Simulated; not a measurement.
Level of theory: DFT PBE, scalar-relativistic, plane waves, PAW. All cells share a 420 eV cutoff and Γ-centred k meshes spaced about 0.3 Å⁻¹ or finer (0.25 for metals, 2π included). No spin polarisation in the final relaxations.

All energies are static (0 K, no zero-point motion). All come from trial cells, and lower structures may exist.

**Question.** Which of these relaxed structures of In₇O is the lowest in energy?
A.

```cif
data_structure
_symmetry_space_group_name_H-M 'R-3:H'
_symmetry_Int_Tables_number 148
_cell_length_a 9.0355
_cell_length_b 9.0355
_cell_length_c 8.4494
_cell_angle_alpha 90.000
_cell_angle_beta 90.000
_cell_angle_gamma 120.000
_cell_volume 597.39
loop_
_atom_site_label
_atom_site_type_symbol
_atom_site_symmetry_multiplicity
_atom_site_Wyckoff_symbol
_atom_site_fract_x
_atom_site_fract_y
_atom_site_fract_z
_atom_site_occupancy
In1 In 18 f 0.43193 0.29857 0.51020 1
In2 In 3 b 0.00000 0.00000 0.50000 1
O1 O 3 a 0.00000 0.00000 0.00000 1
```

B.

```cif
data_structure
_symmetry_space_group_name_H-M 'P-3m1'
_symmetry_Int_Tables_number 164
_cell_length_a 3.3492
_cell_length_b 3.3492
_cell_length_c 20.2991
_cell_angle_alpha 90.000
_cell_angle_beta 90.000
_cell_angle_gamma 120.000
_cell_volume 197.19
loop_
_atom_site_label
_atom_site_type_symbol
_atom_site_symmetry_multiplicity
_atom_site_Wyckoff_symbol
_atom_site_fract_x
_atom_site_fract_y
_atom_site_fract_z
_atom_site_occupancy
In1 In 2 d 0.33333 0.66667 0.07573 1
In2 In 2 d 0.66667 0.33333 0.63715 1
In3 In 1 b 0.00000 0.00000 0.50000 1
In4 In 2 d 0.66667 0.33333 0.22104 1
O1 O 1 a 0.00000 0.00000 0.00000 1
```

C.

```cif
data_structure
_symmetry_space_group_name_H-M 'F-43m'
_symmetry_Int_Tables_number 216
_cell_length_a 9.6470
_cell_length_b 9.6470
_cell_length_c 9.6470
_cell_angle_alpha 90.000
_cell_angle_beta 90.000
_cell_angle_gamma 90.000
_cell_volume 897.78
loop_
_atom_site_label
_atom_site_type_symbol
_atom_site_symmetry_multiplicity
_atom_site_Wyckoff_symbol
_atom_site_fract_x
_atom_site_fract_y
_atom_site_fract_z
_atom_site_occupancy
In1 In 24 f 0.74520 0.00000 0.00000 1
In2 In 4 d 0.25000 0.25000 0.75000 1
O1 O 4 a 0.00000 0.00000 0.00000 1
```

**Answer.** B. It has space group P-3m1 (No. 164); the next, A, with space group R-3 (No. 148), lies 54 meV/atom higher. Counting In atoms around O (those within 1.25 times the shortest such distance or 1.15 times the sum of covalent radii; the shortest distance is added where it is long for a bond), the lowest and the next both have O 6 from 2.5 Å.

The P-3m1 cell has imaginary phonons, to 27i cm⁻¹ on its k mesh, which in a cell without a gap can be an artefact. Without a clear test, and held by symmetry: R-3 and F-43m. Some structure types and database cells were kept out of the candidates from the start, so a known form may be missing.

Time and hardware: 6 of the runs behind this (PBE cell relaxation; inputs of 8 atoms) needed 46 s to 6.9 min of wall time each (median 2.5 min), on one thread of Intel Xeon at 2.5 GHz (Skylake/Cascade Lake). Launch command: `dft run input.yaml --threads 1 --pin off --max-ram 2560MiB --backend cpu --events-out ev --progress --plain --runs-dir out`. The hosts were shared with other jobs. The program was a development build.
